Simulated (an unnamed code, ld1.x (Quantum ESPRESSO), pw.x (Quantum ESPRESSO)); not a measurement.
**From atom to crystal: TM potential for As**

* Element: arsenic
* Generator: ld1.x (Quantum ESPRESSO) 7.5
* Type: norm-conserving Troullier–Martins (Kleinman–Bylander form)
* Functional: PBE
* Relativity: scalar-relativistic
* Frozen core: [Ar] 3d10
* Valence charge: 5
* Reference configuration: 4s2 4p3
* Partial waves: 4s (bound): rc 1.40 bohr; 4p (bound): rc 2.10 bohr
* Local potential: the p channel
* Core correction: a·sin(br)/r model core, default radius (core density twice the valence density)

Crystal test: fcc As in pw.x 7.5, no spin, 13³ k-points, Fermi–Dirac smearing 0.01 Ry, cutoffs 100/400 Ry. The lattice is a test structure that the element need not adopt, and mesh and smearing are coarse.

pw.x input:

```
&control
  calculation='scf', prefix='x', pseudo_dir='./', outdir='./tmp', tstress=.true., disk_io='none'
/
&system
  ibrav=0, nat=1, ntyp=1, ecutwfc=100, ecutrho=400, nbnd=9,
  occupations='smearing', smearing='fd', degauss=0.01
/
&electrons
  conv_thr=1e-09, mixing_beta=0.4, electron_maxstep=70
/
ATOMIC_SPECIES
As 1.0 As.UPF
CELL_PARAMETERS angstrom
  0.00000000 2.13285444 2.13285444
  2.13285444 0.00000000 2.13285444
  2.13285444 2.13285444 0.00000000
ATOMIC_POSITIONS crystal
As 0.0000 0.0000 0.0000
K_POINTS automatic
13 13 13 0 0 0
```

```bash
pw.x < As.scf.in > As.scf.out
```

Problem. How does the run end?

Solution. It converges; the pressure is -5.10 GPa against -0.16 GPa from all-electron LAPW. This is a poor potential for the solid. The log shows:

```
     number of electrons       =         5.00
     number of Kohn-Sham states=            9
     kinetic-energy cutoff     =     100.0000  Ry
     charge density cutoff     =     400.0000  Ry
     scf convergence threshold =      1.0E-09
     Exchange-correlation= PBE
     number of k points=    84  Fermi-Dirac smearing, width (Ry)=  0.0100
     iteration #  1     ecut=   100.00 Ry     beta= 0.40
     total energy              =     -17.87654090 Ry
     estimated scf accuracy    <       0.00226410 Ry
     iteration #  2     ecut=   100.00 Ry     beta= 0.40
     total energy              =     -17.87633487 Ry
     estimated scf accuracy    <       0.00061811 Ry
     iteration #  3     ecut=   100.00 Ry     beta= 0.40
     total energy              =     -17.87640994 Ry
     estimated scf accuracy    <       0.00000483 Ry
     iteration #  4     ecut=   100.00 Ry     beta= 0.40
     total energy              =     -17.87641074 Ry
     estimated scf accuracy    <       0.00000146 Ry
     iteration #  5     ecut=   100.00 Ry     beta= 0.40
     total energy              =     -17.87641091 Ry
     estimated scf accuracy    <          6.0E-09 Ry
     iteration #  6     ecut=   100.00 Ry     beta= 0.40
     total energy              =     -17.87641094 Ry
     estimated scf accuracy    <          2.3E-09 Ry
     iteration #  7     ecut=   100.00 Ry     beta= 0.40
     the Fermi energy is     8.6504 ev
!    total energy              =     -17.87641094 Ry
     estimated scf accuracy    <          2.0E-10 Ry
     smearing contrib. (-TS)   =      -0.00292605 Ry
     The total energy is F=E-TS. E is the sum of the following terms:
     one-electron contribution =       4.90432112 Ry
     hartree contribution      =       0.27300366 Ry
     xc contribution           =      -8.83157559 Ry
     ewald contribution        =     -14.21923409 Ry
     convergence has been achieved in   7 iterations
          total   stress  (Ry/bohr**3)                   (kbar)     P=      -51.00
     Message from routine punch:
     Nothing written, as per user request (disk_io='none')
```

One of the runs behind this took 1.9 s of wall time on one thread of Arm Neoverse V1. The host was shared with other jobs, which can slow a run.
